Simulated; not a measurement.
# BaCa (Fm-3m): convergence with ecutfock ratio

Aim: find how far ecutfock ratio must go before the results for BaCa settle, at PBE0. This setting moves, with any that are tied to it; all else stays.

All numbers are computed with an electronic-structure code; they aren't measurements. Logs are shortened: lines on timing, memory, paths and dates and some standing lists are left out, and cuts for length are marked.

## 1. Starting point

Symmetry: Fm-3m, No. 225, cubic system. Conventional cell: a = 6.533 Å, b = 6.533 Å, c = 6.533 Å, α = 90.00°, β = 90.00°, γ = 90.00°. Ba (site symmetry m-3m) has 6 Ca at 3.27 Å as nearest neighbours. Around Ca (site symmetry m-3m) lie 6 Ba at 3.27 Å.

The cell was built by a generator and needn't be a form met in nature.

## 2. With ecutfock ratio 1

Contents of input.yaml:

```yaml
crystal:
  lattice:
    - [0.0, 3.26636468, 3.26636468]
    - [3.26636468, 0.0, 3.26636468]
    - [3.26636468, 3.26636468, 0.0]
  atoms:
    - { symbol: Ba, position: [0.5, 0.5, 0.5] }
    - { symbol: Ca, position: [0.0, 0.0, 0.0] }
hamiltonian:
  xc: pbe0
  pseudopotentials: { kind: nc }
kpoints:
  mp_grid: { grid: [4, 4, 4] }
scf:
  occupations: { method: cold, width: 0.1 }
  exx: { ecutfock_ratio: 1 }
output:
  forces: true
  stress: true
  eigenvalues: true
```

Potentials or basis: NC with PseudoDojo standard (PBE files).

Started as:

```bash
> dft run input.yaml --threads 2 --pin off --max-ram 5632MiB --backend cpu --events-out ev --progress --plain --runs-dir out
```

It took 51 s on 2 threads of Arm Neoverse V1, shared host; peak memory 1.7 GiB.

What came out:

```
Free energy            : -1781.0395 eV
Pressure               : 9.3 GPa
Band gap on the k mesh : none (metal or under the smearing width)
```

## 3. With ecutfock ratio 2

input.yaml, as its differences from that of step 2:

```diff
@@ -15,3 +15,3 @@
   occupations: { method: cold, width: 0.1 }
-  exx: { ecutfock_ratio: 1 }
+  exx: { ecutfock_ratio: 2 }
 output:
```

Potentials or basis: NC with PseudoDojo standard (PBE files).

Started as:

```bash
> dft run input.yaml --threads 2 --pin off --max-ram 5632MiB --backend cpu --events-out ev --progress --plain --runs-dir out
```

Run time: 58 s. Hardware: 2 threads of Arm Neoverse V1, shared host; peak memory 1.8 GiB.

Results:

```yaml
Free_energy: -1781.0395 eV
Pressure: 9.3 GPa
Band_gap_on_the_k_mesh: none (metal or under the smearing width)
```

## 4. With ecutfock ratio 3

input.yaml, as its differences from that of step 3:

```diff
@@ -15,3 +15,3 @@
   occupations: { method: cold, width: 0.1 }
-  exx: { ecutfock_ratio: 2 }
+  exx: { ecutfock_ratio: 3 }
 output:
```

Started as:

```bash
> dft run input.yaml --threads 2 --pin off --max-ram 5632MiB --backend cpu --events-out ev --progress --plain --runs-dir out
```

Run time: 58 s. Hardware: 2 threads of Arm Neoverse V1, shared host; peak memory 1.8 GiB.

The run converged. Its results:

```
Free energy            : -1781.0395 eV
Pressure               : 9.3 GPa
Band gap on the k mesh : none (metal or under the smearing width)
```

## 5. With ecutfock ratio 4

input.yaml, as its differences from that of step 4:

```diff
@@ -15,3 +15,3 @@
   occupations: { method: cold, width: 0.1 }
-  exx: { ecutfock_ratio: 3 }
+  exx: { ecutfock_ratio: 4 }
 output:
```

Potentials or basis: NC with PseudoDojo standard (PBE files).

Started as:

```bash
> dft run input.yaml --threads 2 --pin off --max-ram 5632MiB --backend cpu --events-out ev --progress --plain --runs-dir out
```

Output:

```text
Warning: output.stress: scf.convergence.dr2_threshold = 1e-7 eV (the SCF's general default) is looser than the 2e-10 eV advised for a printed stress (1e-10 eV for each atom of the cell: 2). What an SCF threshold leaves in a stress goes as its square root, and in the free energy as the threshold itself, and one threshold admits the most on a small cell: of the crystals measured, under no hybrid functional and no lock of the moments, on runs that ended without the residual-converged pass, on stresses that held no estimate of that error, the worst erred by over 100 MPa in a component at 1e-7 eV an atom and by under 5 at 1e-10. Set scf.convergence.dr2_threshold to 2e-10 eV or tighter. The threshold is an SCF's pass mark: one that does not reach it within its budget of iterations ends unconverged, or closes short of it on a stop that the run arms, and scf.convergence.dr2_threshold's page says what that costs each kind of run
Warning: output.stress: scf.exx.energy_threshold = 1e-6 eV is looser than the 2e-8 eV advised for a stress under a hybrid functional (1e-8 eV for each atom of the cell: 2). Every SCF of the exchange loop can meet its threshold on dr2 while the loop round them stops early: no threshold on dr2 bounds what that leaves in the stress. Set scf.exx.energy_threshold to 2e-8 eV or tighter. The threshold is the loop's pass mark: a loop that does not reach it within its budget of cycles ends unconverged, and scf.exx.energy_threshold's page has the law
Warning: RAYON_NUM_THREADS=2 ignored (pool sized by the plan → 2); use --threads N
Engine: dft, aarch64-unknown-linux-gnu
Pseudopotentials: kind: nc
Pseudopotential: Ba, nc, valence charge 10, recommended cutoff 770 eV (normal), Ba.nc.paw
Pseudopotential: Ca, nc, valence charge 10, recommended cutoff 925.187132 eV (normal), Ca.nc.paw (PseudoDojo's, or run here from an input of PseudoDojo's: the run reads no file of this project's for it)
Functional definition: PBE0
  parameter a = 0.25
  parameter kappa = 0.804
  parameter beta = 0.06672455060314922
  exchange = (1 - a)*pbe_x(kappa = kappa, mu = beta*pi^2/3) + a*exact_x
  correlation = pbe_c(beta = beta)
Crystal: 2 atoms, lattice volume = 69.699 Å³
Basis set: ecut = 925.187132 eV, 4477 PW (Γ), exchange–correlation on 96×96×96 points (8 copies of the dense FFT grid, shifted against one another)
Bands: 14, of which v1, the nominal top of the filled ones, is band 10 counted from 1 (9 counted from 0)
Symmetry: 48 space group operations
Space group: Fm-3m (ITA 225), of the structure as read, at distance tolerance 4.1e-5 Å
k-points: 8 of 64
[... 55 lines left out ...]
  Residual-converged pass: ⟨swp⟩=3.6  Hψ=228  notcnv=0  max |occ|·‖R‖ = 2.3e-6 eV (tolerance 2.4e-6 eV)  dr2=6.34e-9  max |Δocc| = 6.9e-14
hybrid outer 3: dexx = +2.540e-4 eV, tail = 6.26e-8 eV, Δε = 2.53e-2 eV (about 2.44e-4 eV left of the loop's levels)
hybrid SCF converged: 3 outer / 18 inner (+9 warm-up), last move |dexx| = 2.54e-4 eV, tail = 6.26e-8 eV
Stability not checked: this state was not tested for a lower state beside it, because the functional holds exact exchange (a hybrid, or Hartree-Fock), whose exchange loop this test does not read (fock_operator; see scf.lower_state_search)
Free energy (F): -1781.039480 eV
Frozen-core exchange: scaled_semilocal
Harris-Foulkes:  -1781.039480 eV  (|F-HF|=4.61e-9)
Internal energy: -1781.038710 eV  (E = F + TS)
E sigma→0 (E₀):  -1781.039224 eV
Entropy (-TS):   -0.000770 eV (-0.385 meV/atom)
Fermi energy:    8.924012 eV
--- Per-component energies (eV) ---
  E_band       = -220.393905
  E_kinetic    = 543.572091
  E_local      = -1246.878837  (includes V_loc(G=0)·N_el)
  E_nonlocal   = 191.069180
  E_hartree    = 329.577116
  E_xc         = -292.268985
  E_vxc        = -256.717168  (∫ρ·V_xc dr)
  E_exx        = -55.297385  (= α·E_x^exact, valence–valence)
  E_ewald      = -1250.811891
  E_smearing   = -0.000770  (= −TS)
  E_closure    = 0.000000  (closes the sum)
  Σ components = -1781.039480   (vs F -1781.039480, Δ=0.00e0)
--- Forces (eV/Å), atoms counted from 1 ---
  atom   1  Ba     0.00000000    -0.00000000     0.00000000
  atom   2  Ca    -0.00000000     0.00000000     0.00000000
  max |Σ_I F_I| component: 8.87e-30 eV/Å
--- Stress (GPa, compression-positive) ---
        9.301376       0.000000       0.000000
       -0.000000       9.301376       0.000000
        0.000000      -0.000000       9.301376
  P = ⅓ Tr σ = 9.3014 GPa (93.014 kbar)
--- Band table (eV; the first three rows and the last of 8) ---
  k-point 0: bands = ["-36.8134", "-21.5318", "-16.4328", "-16.4328", "-16.4328", "-5.7768", "-5.7768", "-5.7768", "4.7858", "9.5483", "9.5483", "9.5483", "10.2584", "10.2584"]
  k-point 1: bands = ["-36.8118", "-21.5250", "-16.4324", "-16.4324", "-16.4261", "-6.0549", "-5.8400", "-5.8400", "5.9749", "8.5986", "10.2526", "10.2526", "10.8947", "10.8947"]
  k-point 2: bands = ["-36.8104", "-21.5192", "-16.4328", "-16.4328", "-16.4213", "-6.3128", "-5.9045", "-5.9045", "7.2364", "9.2645", "11.2073", "11.2073", "12.2204", "12.2204"]
  k-point 7: bands = ["-36.8094", "-21.4937", "-16.4670", "-16.4670", "-16.4256", "-6.0465", "-6.0465", "-6.0055", "8.2898", "8.2898", "8.8642", "11.1528", "11.8667", "13.0613"]
```

Run time: 58 s. Hardware: 2 threads of Arm Neoverse V1, shared host; peak memory 1.8 GiB.

Results:

| Property | Result |
| --- | --- |
| Free energy | -1781.0395 eV |
| Pressure | 9.3 GPa |
| Band gap on the k mesh | none (metal or under the smearing width) |

## 6. The series at a glance

```csv
ecutfock ratio,"energy less the tightest run, at zero smearing (meV/atom)",SCF cycles,CPU time (s),peak memory (GiB)
1,0.00,27,100,1.7
2,0.00,27,110,1.8
3,0.00,27,110,1.8
4,0.00,27,110,1.8
```

Against the tightest run, the energy stays within 1 meV/atom from 1 on. The tightest run that finished is the yardstick and may itself not be fully converged.

Caveats: all runs use coarse meshes; the potentials were made for another functional, which shifts forces and pressure; the thresholds are loose for stress.
